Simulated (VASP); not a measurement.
Crystal: ZnHgO2.

```
Zn Hg O
1.0
     1.68550    0.97312    5.92970
    -1.68550    0.97312    5.92970
     0.00000   -1.94625    5.92970
Zn Hg O
1 1 2
Direct
  0.99904 0.99904 0.99904
  0.49213 0.49213 0.49213
  0.36750 0.36750 0.36750
  0.89132 0.89132 0.89132
```

The cell was built by a generator and needn't be a form met in nature.

The cell isn't the ideal one: biaxial_xy strain +1.2%.

Base run:

| Item | Value |
| --- | --- |
| Program | VASP 6.6.1 |
| Functional | PBE |
| Potentials or basis | VASP PAW PBE potentials, release 64 (Zn, Hg, O) |
| Cutoff | 520 eV |
| k mesh | 10 × 10 × 10 |
| Occupations | fermi-dirac, width 0.02 eV |
| Spin | no spin polarisation |

Its results: band gap on the k mesh none (metal or under the smearing width); pressure 3.4 GPa; largest force 0.129 eV/Å.

**Question.** The run is repeated on the same cell with these changes: functional from PBE to r2SCAN; further incar settings from ALGO = Fast; EDIFF = 1e-06; NBANDS = 26 to ALGO = Normal; EDIFF = 1e-07; NBANDS = 26. What comes out?

**Answer.** Band gap on the k mesh none (metal or under the smearing width); pressure -1.2 GPa; largest force 0.065 eV/Å.

Caveats: the PAW data sets were made with another functional, which shifts forces and pressure a little (some runs).

Wall-clock times with 4 atoms in the input: PBE single point, 3.8 min; r2SCAN single point, 12 min. They ran on one MPI rank of Intel Xeon 6975P-C (Granite Rapids). Launch command: `mpirun -np 1 vasp_std > vasp.out`. Each time covers all that its run computed. The hosts were shared with other jobs, which can slow a run.
